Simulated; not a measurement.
CaSe in the wurtzite structure (it has left that coordination), relaxed with r2SCAN in a PAW code. It is hexagonal, P6_3/mmc (No. 194); a = 5.006 Å, c = 5.876 Å in the conventional setting, 31.87 Å³ an atom. Around Ca lie 5 Se at 2.89–2.94 Å; around Se lie 5 Ca at 2.89–2.94 Å. The cell started from the wurtzite prototype, but the relaxation took it to the higher symmetry P6_3/mmc (No. 194), so the name no longer describes it.

The axes x, y and z are those of this cell:
```yaml
crystal:
  lattice:
    - [5.00560, 0.00000, 0.00000]
    - [-2.50280, 4.33497, 0.00000]
    - [0.00000, 0.00000, 5.87573]
  atoms:
    - { symbol: Ca, position: [0.33333, 0.66667, 0.93750] }
    - { symbol: Ca, position: [0.66667, 0.33333, 0.43750] }
    - { symbol: Se, position: [0.33333, 0.66667, 0.43750] }
    - { symbol: Se, position: [0.66667, 0.33333, 0.93750] }
```

Unstrained: The PBE gap is indirect, 2.453 eV (Γ to K), below the direct gap of 2.576 eV at Γ. With r2SCAN the valence top lies at Γ and the conduction bottom at K, 2.894 eV higher; the smallest vertical gap, at Γ, is 3.052 eV. With HSE06 the gap is 3.414 eV and direct, at Γ. The lowest empty level at K lies only 32 meV higher, so the place of the conduction bottom isn't settled. Meshes: PBE 6×6×4, r2SCAN 6×6×4, HSE06 6×6×4. Strains are changes of length per length, and xy shears are angles. After each strain the atoms were relaxed again with r2SCAN in this cell and within any symmetry left, so distortions that break it or need a larger cell weren't tested; points keep the names that they have in the unstrained zone. These are computed values for a spin-unpolarised cell that may be hypothetical; none is a measurement.

(1) Apply isotropic +4.0 % on every length. How far does the gap move, against the unstrained cell?

(2) Apply xy shear, engineering strain (angle) +1.0 %. How far does the gap move, against the unstrained cell?

(3) Estimate what isotropic +2.5 % on every length does to the gap.

(4) Apply uniaxial +1.5 % along x, other directions held. How far does the gap move, against the unstrained cell?

(5) Order the strained cells by their HSE06 gap, smallest first.
A. uniaxial +1.5 % along x, other directions held
B. isotropic +2.5 % on every length
C. isotropic +4.0 % on every length

Answers

(1) PBE: the gap goes from 2.453 to 2.345 eV (-0.108 eV); it turns from indirect (Γ → K) to direct (Γ). r2SCAN: the gap goes from 2.894 to 2.823 eV (-0.072 eV); it turns from indirect (Γ → K) to direct (Γ). HSE06: the gap goes from 3.414 to 3.159 eV (-0.255 eV). The r2SCAN energy rises by 51.7 meV an atom.

(2) PBE: the gap goes from 2.453 to 2.453 eV (0.000 eV). r2SCAN: the gap goes from 2.894 to 2.894 eV (0.000 eV). The r2SCAN energy rises by 0.0 meV an atom.

(3) PBE: the gap goes from 2.453 to 2.435 eV (-0.018 eV); it turns from indirect (Γ → K) to direct (Γ). r2SCAN: the gap goes from 2.894 to 2.912 eV (+0.018 eV); it turns from indirect (Γ → K) to direct (Γ). HSE06: the gap goes from 3.414 to 3.259 eV (-0.156 eV). The r2SCAN energy rises by 21.1 meV an atom.

(4) PBE: the gap goes from 2.453 to 2.484 eV (+0.031 eV). r2SCAN: the gap goes from 2.894 to 2.927 eV (+0.033 eV). HSE06: the gap goes from 3.414 to 3.380 eV (-0.034 eV). The r2SCAN energy rises by 1.2 meV an atom.

(5) C (3.16 eV), B (3.26 eV), A (3.38 eV).

The runs are scalar-relativistic, without spin-orbit coupling.

The meshes of the hybrids are coarse, so their gaps aren't converged to the digits shown.

Wall-clock times with 4 atoms in the input: PBE single point (5 runs), 3.7 to 10 s each; r2SCAN single point (5 runs), 8.1 to 21 s each; HSE06 single point (4 runs), 4.7 to 7 min each. They ran on 4 threads of Intel Xeon at 2.5 GHz (Skylake/Cascade Lake). Launch command: `dft run input.yaml --threads 4 --pin off --max-ram 4608MiB --backend cpu --events-out ev --progress --plain --runs-dir out`. This isn't a like-for-like benchmark. The hosts were shared with other jobs. The program was a development build.
